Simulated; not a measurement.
MoAs2: from a first guess to the relaxed CdI2 type

First guess:

```
CELL_PARAMETERS angstrom
3.70744 0.00000 0.00000
-1.85372 3.21074 0.00000
0.00000 0.00000 5.93190
ATOMIC_POSITIONS crystal
Mo 0.00000 0.00000 0.00000
As 0.33333 0.66667 0.25000
As 0.66667 0.33333 0.75000
```

The calculation used DFT, PBE, PAW with the program's default frozen-core files, scalar-relativistic.

Cell and atoms relax within the symmetry of the start on a 11×11×6 k mesh with 0.03 eV Fermi–Dirac smearing.

The start is built from a prototype, known or not as a phase of this compound; the cutoff is 420 eV.

Q: What is the pressure of the first guess?

A: -8.56 GPa.

Q: What does it relax to?

A: a = 3.255 Å, b = 3.255 Å, c = 5.787 Å, α = 90.00°, β = 90.00°, γ = 120.00° (conventional cell), 17.69 Å³ per atom:
```xyz
3
Lattice="3.2545 0.0000 0.0000 -1.6273 2.8185 0.0000 0.0000 0.0000 5.7869" Properties=species:S:1:pos:R:3 pbc="T T T"
Mo    0.0000    0.0000    0.0000
As    0.0000    1.8790    1.7439
As    1.6273    0.9395    4.0429
```

Q: How much energy does the relaxation release?

A: 386 meV/atom.

Cost: the run behind this (3 atoms in its input) took 56 s of wall time on one thread of Arm Neoverse V2. The command was `dft run input.yaml --threads 1 --pin off --max-ram 3072MiB --backend cpu --events-out ev --progress --plain --runs-dir out`. The host was shared, so the time is rough. The program was a development build.
